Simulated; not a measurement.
# GeSe: a trial structure relaxed, part 2 of 2

Aim: relax GeSe from this start, CrB type (Cmcm, No. 63), and see where it ends.

DFT PBE, scalar-relativistic, plane waves, PAW. The steps go on from the part before.

## Step 4: Full relaxation

Input file input.yaml:

```yaml
crystal:
  lattice:
    - [2.0188220701, -5.9505016254, 0.0]
    - [2.0188220701, 5.9505016254, 0.0]
    - [0.0, 0.0, 4.0651656392]
  atoms:
    - { symbol: Ge, position: [0.8505029703, 0.1494970297, 0.75] }
    - { symbol: Ge, position: [0.1494970297, 0.8505029703, 0.25] }
    - { symbol: Se, position: [0.639553789, 0.360446211, 0.75] }
    - { symbol: Se, position: [0.360446211, 0.639553789, 0.25] }
basis:
  ecutwfc: 420
kpoints:
  mp_grid: { grid: [8, 8, 8] }
hamiltonian:
  xc: pbe
scf:
  occupations: { method: gaussian, width: 0.02 }
output:
  forces: true
  stress: true
  eigenvalues: true
relax:
  adjacent_minimum: "off"
  f_tol: 0.01
  max_steps: 80
  cell: { stress_tol: 0.05 }
```

Launch:

```sh
$ dft run input.yaml --threads 1 --pin off --max-ram 2560MiB --backend cpu --events-out ev --progress --plain --runs-dir out
```

The program printed (excerpt; [...] marks lines left out):

```text
Warning: RAYON_NUM_THREADS=1 ignored (pool sized by the plan → 1); use --threads N
[...]
Pseudopotentials: kind: paw
Pseudopotential: Ge, paw, valence charge 14, recommended cutoff 420 eV (normal), Ge.paw
Pseudopotential: Se, paw, valence charge 16, recommended cutoff 420 eV (normal), Se.paw
Functional definition: PBE
[...]
Crystal: 4 atoms, lattice volume = 97.670 Å³
Basis set: ecut = 420 eV, 1929 PW (Γ), exchange–correlation on 90×90×60 points (8 copies of the dense FFT grid, shifted against one another)
Bands: 36, of which v1, the nominal top of the filled ones, is band 30 counted from 1 (29 counted from 0)
Symmetry: 8 space group operations
Space group: Cmcm (ITA 63), of the structure as read, at distance tolerance 4.6e-5 Å
k-points: 105 of 512
[...]
SCF iter   1: F=—  HF=-19528.924732 eV  |F-HF|=—  |Δ(HF+E_count)|=         —  Δρ=2.34e-3  dr2=1.57e-2  ethr=1.77e-3  ⟨swp⟩=6.3  Hψ=13777  notcnv=0
[...]
--- Stress (GPa, compression-positive) ---
       -0.030487       0.000000       0.000000
        0.000000       0.045931       0.000000
        0.000000       0.000000      -0.023919
  P = ⅓ Tr σ = -0.0028 GPa (-0.028 kbar)
--- Band table (eV; the first three rows and the last of 105) ---
[...]
--- Relaxed structure (3 steps of the walk, 3 accepted, 1 SCFs on fresh bases) ---
  F+E_penalty+E_count = -19528.92136053 eV   max|allowed force component| = 6.140e-3 eV/Å   (the final SCF, on the basis selected at the relaxed cell)
  cell:  # Å, volume = 97.9183 Å³
    - [2.0199948030162527, -5.953860469065986, 0.0]
    - [2.0199948030162527, 5.953860469065986, 0.0]
    - [0.0, 0.0, 4.0708476702664855]
  atoms:
    - { symbol: Ge, position: [0.8513248589473641, 0.14867514105263585, 0.7499999999999999] }
    - { symbol: Ge, position: [0.14867514105263585, 0.8513248589473641, 0.24999999999999997] }
    - { symbol: Se, position: [0.639613874798697, 0.3603861252013032, 0.7499999999999999] }
    - { symbol: Se, position: [0.3603861252013032, 0.639613874798697, 0.24999999999999997] }
```

It took 1.8 min on 1 thread of Intel Xeon Platinum 8259CL at 2.50GHz (Skylake/Cascade Lake), shared host; peak memory 0.64 GiB.

Step by step:

```
step  energy from step 1 (eV/cell)  largest force component (eV/Å)  pressure (GPa)  volume (Å³)
   1                        0.0000                          0.0705            0.30        97.67
   2                       -0.0005                          0.0128           -0.15        98.24
   3                       -0.0008                          0.0062            0.00        97.92
   4                       -0.0009                          0.0061            0.00        97.92
```

Step 1 is the start. Step 4 repeats the geometry before it on a plane-wave basis chosen anew for that cell, so its energy need not be comparable with the rows above.

Lengths and angles in the start's conventional setting:

|  | before | after | change |
| --- | --- | --- | --- |
| a (Å) | 4.038 | 4.040 | +0.1 % |
| b (Å) | 11.901 | 11.908 | +0.1 % |
| c (Å) | 4.065 | 4.071 | +0.1 % |
| volume (Å³/atom) | 24.42 | 24.48 | +0.3 % |
| shortest distance (Å) | 2.511 | 2.521 | +0.4 % |
| space group (0.01 Å) | Cmcm | Cmcm | same |

Forces and stress were held to the start's 8 operations: a distortion of lower symmetry was not tested.

## Step 5: A run with other settings

Input file input.yaml:

```yaml
crystal:
  lattice:
    - [2.019994803, -5.9538604691, 0.0]
    - [2.019994803, 5.9538604691, 0.0]
    - [0.0, 0.0, 4.0708476703]
  atoms:
    - { symbol: Ge, position: [0.8513248589, 0.1486751411, 0.75] }
    - { symbol: Ge, position: [0.1486751411, 0.8513248589, 0.25] }
    - { symbol: Se, position: [0.6396138748, 0.3603861252, 0.75] }
    - { symbol: Se, position: [0.3603861252, 0.6396138748, 0.25] }
basis:
  ecutwfc: 420
kpoints:
  mp_grid: { grid: [8, 8, 8] }
hamiltonian:
  xc: pbe
scf:
  occupations: { method: fermi_dirac, width: 0.3 }
  n_extra_bands: 0
  max_iter: 100
output:
  forces: true
  eigenvalues: true
  stress: true
```

Launch:

```sh
$ dft run input.yaml --threads 1 --pin off --max-ram 2560MiB --backend cpu --events-out ev --progress --plain --runs-dir out
```

The program printed:

```text
Error: inconsistent input (scf.n_extra_bands, scf.occupations.method): n_bands = 30 leaves no empty band above the 30 bands per channel that the deck's 60 electrons occupy, and the occupations search for the Fermi level (a smearing at a finite width, or tetrahedra): a level found among occupied bands alone can fill a metal as an insulator; raise scf.n_extra_bands until at least 31 bands are solved (omitted, it auto-derives to 39) (see scf.n_extra_bands in the input reference)
```

Run time: 0.17 s. Hardware: 1 thread of Intel Xeon Platinum 8259CL at 2.50GHz (Skylake/Cascade Lake), shared host; peak memory 0.099 GiB.

## Step 6: Why it ended so

The program refused the input before any cycle. The line that matters: «inconsistent input (scf.n_extra_bands, scf.occupations.method): n_bands = 30 leaves no empty band above the 30 bands per channel that the deck's 60 electrons occupy ...»

The suspect setting: scf.occupations.method is fermi_dirac; scf.occupations.width is 0.3; scf.n_extra_bands is 0. Too few bands are solved: occupations with a smearing or a moment need empty bands above the filled ones.

Fix: delete scf.n_extra_bands (the default then holds) and set scf.occupations.method to gaussian and scf.occupations.width to 0.02.

## Step 7: Results

What follows sums up all 2 parts. Changes of volume or cell count from the first structure of part 1.

Formation energies count from the elements, computed with the same settings in runs not shown here.

| quantity | value |
| --- | --- |
| cell (conventional) | a = 4.040 Å, b = 11.908 Å, c = 4.071 Å, α = 90.00°, β = 90.00°, γ = 90.00° |
| space group | Cmcm (No. 63) |
| volume | 24.48 Å³/atom |
| gap on the mesh | 0.65 eV |
| formation energy from the elements | -0.200 eV/atom |

**Reading.** The space group stayed Cmcm, and from the first guess the volume went from 24.65 to 24.48 Å³/atom. With -0.20 eV/atom it lies under the elements, which doesn't yet make it stable against other compounds of them.

The gaps are Kohn-Sham values of a semilocal functional, not quasiparticle or optical gaps. Such gaps usually fall short of the measured ones.
